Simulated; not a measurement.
Level of theory: DFT PBE, scalar-relativistic, plane waves, PAW. All cells share a 420 eV cutoff and Γ-centred k meshes spaced about 0.3 Å⁻¹ or finer (0.25 for metals, 2π included). No spin polarisation in the final relaxations.

These are static total energies at zero pressure. All come from trial cells, and lower structures may exist.

Task: Order these relaxed structures of Cd₃TePb₄ by energy, lowest first, with the energy over the lowest of them.
A.

Space group Pm-3m (No. 221). a = 6.327 Å, b = 6.327 Å, c = 6.327 Å, α = 90.00°, β = 90.00°, γ = 90.00°
| atom | site | symmetry | x | y | z |
| --- | --- | --- | --- | --- | --- |
| Cd | 3d | 4/mm.m | 0.0000 | 0.0000 | 0.5000 |
| Te | 1b | m-3m | 0.5000 | 0.5000 | 0.5000 |
| Pb | 1a | m-3m | 0.0000 | 0.0000 | 0.0000 |
| Pb | 3c | 4/mm.m | 0.5000 | 0.5000 | 0.0000 |

B.

Space group Im-3m (No. 229). a = 7.778 Å, b = 7.778 Å, c = 7.778 Å, α = 90.00°, β = 90.00°, γ = 90.00°
| atom | site | symmetry | x | y | z |
| --- | --- | --- | --- | --- | --- |
| Cd | 6b | 4/mm.m | 0.5000 | 0.0000 | 0.0000 |
| Te | 2a | m-3m | 0.0000 | 0.0000 | 0.0000 |
| Pb | 8c | .-3m | 0.2500 | 0.2500 | 0.2500 |

C.

Space group P6/mmm (No. 191). a = 6.147 Å, b = 6.147 Å, c = 8.617 Å, α = 90.00°, β = 90.00°, γ = 120.00°
```tsv
atom	site	symmetry	x	y	z
Cd	3g	mmm	0.5000	0.0000	0.5000
Te	1b	6/mmm	0.0000	0.0000	0.5000
Pb	4h	3m.	0.3333	0.6667	0.8126
```

Result: B (0 meV/atom), A (19 meV/atom), C (101 meV/atom). Forms: B Im-3m; A Pm-3m; C P6/mmm. Counting Cd or Pb atoms around Te (for each partner element, those within 1.25 times its shortest distance or 1.15 times the sum of covalent radii, where it is the nearest in units of that sum or under 1.3; the shortest distance is added where it is long for a bond): B has Te 8 from 3.4 Å; A has Te 6; C has Te 6. Even the lowest lies +0.03 eV/atom against the elements.

These runs have no spin–orbit coupling, which can matter for Pb and Te. The Im-3m cell has imaginary phonons, to 19i cm⁻¹ on its k mesh, which in a cell without a gap can be an artefact. Without a clear test, and held by symmetry: Pm-3m and P6/mmm. Some types were kept out of the candidates beforehand, so the set may lack a known form.

Timing: 6 of the runs behind this (PBE cell relaxation; inputs of 8 atoms) needed 20 s to 2.5 min of wall time each (median 82 s), on one thread of Intel Xeon at 2.7 GHz. Launch command: `dft run input.yaml --threads 1 --pin off --max-ram 2560MiB --backend cpu --events-out ev --progress --plain --runs-dir out`. The hosts were shared, so the times are rough. The program was a development build.
